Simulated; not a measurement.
What DFT gives for NaTl

```
CELL_PARAMETERS angstrom
0.01334 3.71580 3.68508
3.70294 0.00008 3.69834
3.68497 3.71109 0.01804
ATOMIC_POSITIONS crystal
Tl 0.52066 0.50597 0.49442
Tl 0.76442 0.75448 0.74057
Na 0.98661 0.98228 0.00539
Na 0.25141 0.27367 0.24855
```

Level: PBE, spin-orbit coupling; 420 eV; 4×4×4 (shifted by 0.5, 0.5, 0 steps) mesh; methfessel-paxton occupations (width 0.0153 eV); the program, fixed geometry.

The state carries no moments; the state need not be the lowest.

**Forces.** The largest is on Na3: 0.35 eV/Å, components (0.12, 0.06, 0.32). It makes 126° with the line to a nearest neighbour, Na4 at 3.04 Å.
**Stress.** The pressure is 2.5 GPa (compression positive), so with the atoms held at these fractions the cell would first expand. The principal stresses 1.1, 2.8, 3.6 GPa differ, so its shape would change too.
**At the Fermi level.** It is a metal, with about 0.82 states/eV a cell as the mean within 0.25 eV of the Fermi level, mostly Tl p (67 %), Tl s (16 %) and Na s (13 %).
**Charges.** Bader charges in e: Na +0.74, Tl -0.74. In the mean Na gives up most and Tl takes most.

Origin: a known structure type with other elements, at an estimated volume, so it need not be a known compound. Caveats: the k mesh is coarse if the cell is a metal.

The run behind this (4 atoms in its input) took 22 s of wall time on 2 threads (processor not recorded). The program was a development build.
